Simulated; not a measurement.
**YSb₂Au: reading a single point**

```xyz
8
Lattice="4.3959 0.0000 0.0000 0.0000 4.3959 0.0000 0.0000 0.0000 10.3378" Properties=species:S:1:pos:R:3 pbc="T T T"
Au    3.2970    1.0990    0.0000
Au    1.0990    3.2970    0.0000
Sb    1.0990    1.0990    1.7512
Sb    3.2970    3.2970    8.5866
Y     1.0990    1.0990    7.7859
Y     3.2970    3.2970    2.5519
Sb    3.2970    1.0990    5.1689
Sb    1.0990    3.2970    5.1689
```

Level: PBE, no spin polarisation; 420 eV; 8×8×4 Γ-centred mesh; gaussian occupations (width 0.1519 eV); the program, fixed geometry.

Question: How is the charge shared?

Answer: Bader charges in e: Y +1.60, Sb -0.56 to -0.37, Au -0.67. In the mean Y gives up most and Au takes most.

Question: What happens at the Fermi level?

Answer: It is a metal, with about 1.9 states/eV a cell as the mean within 0.25 eV of the Fermi level, mostly Sb p (57 %) and Y d (24 %).

Question: Describe some of the short contacts.

Answer: Au–Sb at 2.81 Å: least valence density 0.34 e/Å³ and ELF 0.35 there. Au–Au at 3.11 Å: least valence density 0.21 e/Å³ and ELF 0.18 there. Sb–Sb at 3.11 Å: least valence density 0.24 e/Å³ and ELF 0.46 there. Both are smooth PAW fields, read partly inside the augmentation spheres.

Question: What is the formation energy?

Answer: -0.63 eV an atom against the elements' usual phases (free molecules for gases, crystals otherwise, with no correction for O₂ or N₂), so it is bound against them; other compounds may still compete. Relaxing would lower it.

Question: Is the cell too large or too small?

Answer: The pressure is 0.3 GPa (compression positive), so with the atoms held at these fractions the cell is close to zero pressure; the forces are large, so a full relaxation may end otherwise.

Origin: a known structure type with other elements, at an estimated volume, so it need not be a known compound. Caveats: wide smearing.

The run behind this (8 atoms in its input) needed 2.3 min (wall time) on one thread (processor not recorded). The program was a development build.
